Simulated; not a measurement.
What a change of settings does: ZrS (rocksalt type)

First run: DFT, PBE, norm-conserving pseudopotentials, the program's default files, scalar-relativistic.

Command: `dft run input.yaml --threads 1 --pin off --max-ram 2048MiB --backend cpu --events-out ev --progress --plain --runs-dir out` It took 4.6 s on 1 thread of Intel(R) Xeon(R) 6975P-C (Granite Rapids), on a shared host, peak memory 0.39 GiB.

```yaml
crystal:
  lattice:
    - [0.0, 2.2050506293, 2.2050506293]
    - [2.2050506293, 0.0, 2.2050506293]
    - [2.2050506293, 2.2050506293, 0.0]
  atoms:
    - { symbol: Zr, position: [0.0, 0.0, 0.0] }
    - { symbol: S, position: [0.5, 0.5, 0.5] }
kpoints:
  mp_grid: { grid: [15, 15, 15] }
scf:
  occupations: { method: fermi_dirac, width: 0.08 }
hamiltonian:
  xc: pbe
  pseudopotentials: { kind: nc }
output:
  forces: true
  stress: true
  eigenvalues: true
```

The cell comes from a relaxation on PAW files under the same functional, begun from a prototype that needn't be the stable phase.

This run: volume at 0.6 of the series' base cell.

It converges in 7 SCF iterations at a pressure of 204.2 GPa, cutoff 898 eV.

The input is then changed:

```diff
   occupations: { method: fermi_dirac, width: 0.08 }
+  eigensolver: { kind: davidson }
 hamiltonian:
   eigenvalues: true
+accuracy: low
```

Task: What does the second run give?

Result: It converges in 6 SCF iterations at a pressure of 204.2 GPa, cutoff 898 eV, free energy 0.0 meV/atom against the first run's. The settings are coarser than usual, but the energy hardly moved. Results part of its log:
```
the search or the solves at the SCF's close seem to have found levels that the self-consistency loop had missed (the run counts 1). By its estimate they hold under 1e-12 electrons; where the run keeps them, the occupations were computed again with them
SCF 1 converged in 6 iterations: F = -1673.523965 eV  dr2 = 1.37e-8
  Residual-converged pass: ⟨swp⟩=4.6  Hψ=5301  notcnv=0  max |occ|·‖R‖ = 6.7e-6 eV (tolerance 6.7e-6 eV)  dr2=1.34e-8  max |Δocc| = 5.9e-8
SCF converged after 6 iterations
Free energy (F): -1673.523965 eV
Harris-Foulkes:  -1673.523965 eV  (|F-HF|=3.11e-10)
Internal energy: -1673.505777 eV  (E = F + TS)
E sigma→0 (E₀):  -1673.514871 eV
Entropy (-TS):   -0.018188 eV (-9.094 meV/atom)
Fermi energy:    25.072508 eV
--- Per-component energies (eV) ---
  E_band       = 112.368551
  E_kinetic    = 550.299871
  E_local      = -666.639952  (includes V_loc(G=0)·N_el)
  E_nonlocal   = 283.644673
  E_hartree    = 138.612031
  E_xc         = -375.912235
  E_vxc        = -332.161131  (∫ρ·V_xc dr)
  E_ewald      = -1603.510165
  E_smearing   = -0.018188  (= −TS)
  E_closure    = 0.000000  (closes the sum)
  Σ components = -1673.523965   (vs F -1673.523965, Δ=0.00e0)
--- Forces (eV/Å), atoms counted from 1 ---
  atom   1  Zr    -0.00000000    -0.00000000    -0.00000000
  atom   2  S     -0.00000000     0.00000000     0.00000000
  max |Σ_I F_I| component: 8.56e-26 eV/Å
--- Stress (GPa, compression-positive) ---
      204.151196      -0.000000       0.000000
       -0.000000     204.151196       0.000000
        0.000000      -0.000000     204.151196
  P = ⅓ Tr σ = 204.1512 GPa (2041.512 kbar)
--- Band table (eV; the first three rows and the last of 120) ---
  k-point 0: bands = ["-23.8521", "-1.5920", "-1.5920", "-1.5920", "7.3192", "22.0991", "22.0991", "22.0991", "22.2042", "22.2042", "22.2042", "23.6290", "23.6290", "32.2867", "33.1029", "43.4163", "43.4163"]
  k-point 1: bands = ["-23.8389", "-1.7244", "-1.5997", "-1.5997", "7.5071", "21.0809", "21.1828", "21.1828", "22.4690", "22.4690", "22.9743", "24.5940", "24.5940", "32.6695", "33.3960", "42.8488", "43.0174"]
  k-point 2: bands = ["-23.8013", "-2.0768", "-1.6212", "-1.6212", "8.0245", "19.8675", "20.0390", "20.0390", "22.9048", "22.9048", "23.5527", "26.2364", "26.2364", "33.7526", "34.1527", "41.5455", "41.8562"]
  k-point 119: bands = ["-23.4400", "-2.9188", "-2.8836", "-2.4434", "9.3321", "17.3193", "18.7490", "18.8884", "24.9945", "25.9377", "29.2785", "30.1459", "31.1066", "37.0313", "37.7013", "38.5343", "39.8418"]
settings of this run that can trade accuracy for cost: basis.ecutrho_ratio < 4; accuracy: low. Do not mix this run's numbers with those of runs without the same settings; the input reference describes each key
```
